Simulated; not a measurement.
A generator proposed this cell of HfB5.

```xyz
6
Lattice="4.4742 0.0000 0.0000 -2.2371 3.8748 0.0000 0.0000 0.0000 3.6459" Properties=species:S:1:pos:R:3 pbc="T T T"
Hf    0.0000    0.0000    0.0000
B     0.0000    2.5832    0.0000
B     2.2371    1.2916    0.0000
B     2.2371    0.0000    1.8230
B     1.1186    1.9374    1.8230
B    -1.1186    1.9374    1.8230
```

All numbers below come from an electronic-structure code, DFT PBE, scalar-relativistic, plane waves, PAW. Plane waves to 420 eV, a k mesh through Γ of 6×6×6 on the computed 6-atom cell and Gaussian smearing (0.10 eV); no spin polarisation.

Formation energies are uncorrected and refer to the elements' standard structures at the same level.

Problem. How far from equilibrium is it?

Solution. The pressure is -36.1 GPa (the mean over three directions, positive in compression), the largest force is 0.00 eV/Å (symmetry fixes the atoms), and the energy is +1.03 eV/atom against the elements. The shortest distance is 2.23 Å.

Problem. How much does it gain on relaxing, and where does it end?

Solution. Relaxing gains about 0.56 eV/atom (the start's value is from the coarse mesh, so the gain is rough) in 12 ionic steps and ends at +0.47 eV/atom on the finer mesh. The symmetry stays P6/mmm (No. 191). The end has the CaCu5 type. The volume per atom shrinks by 24.4 %, from 10.5 to 8.0 Å³. The shortest distance goes from 2.23 Å (B–B) to 1.93 Å (B–B). The ratio c/a of the conventional cell changes by a factor of 0.83. Conventional cell: a = 4.331 Å, c = 2.942 Å. Around Hf lie 18 B at 2.50–2.62 Å and 2 Hf at 2.94 Å; B on a site of symmetry -6m2 has 6 B at 1.93 Å, 3 Hf at 2.50 Å and 3 B at 2.50 Å; B on a site of symmetry mmm has 4 B at 1.93 Å, 4 B at 2.17 Å and 4 Hf at 2.62 Å.

The last run used a 12×12×12 mesh for its 6-atom cell and Gaussian smearing of 0.10 eV. These runs have no spin–orbit coupling, which can matter for Hf. The cell is a metal run without spin; a magnetic state may lie lower. The relaxation can't lower the symmetry of the start. A structure relaxed within its symmetry needn't be a true minimum. Another cell of HfB5 relaxed alike, in P-6m2, lies 0.59 eV/atom lower, so this cell isn't the stable form at this level.

Wall-clock times with 6 atoms in the input, where recorded: PBE single point, 2.2 s; PBE cell relaxation (3 runs), 19 to 46 s each. They ran on one thread of Intel Xeon Platinum 8488C (Sapphire Rapids). Launch command: `dft run input.yaml --threads 1 --pin off --max-ram 2560MiB --backend cpu --events-out ev --progress --plain --runs-dir out`. Each time covers all that its run computed. The hosts were shared, so the times are rough. The program was a development build.
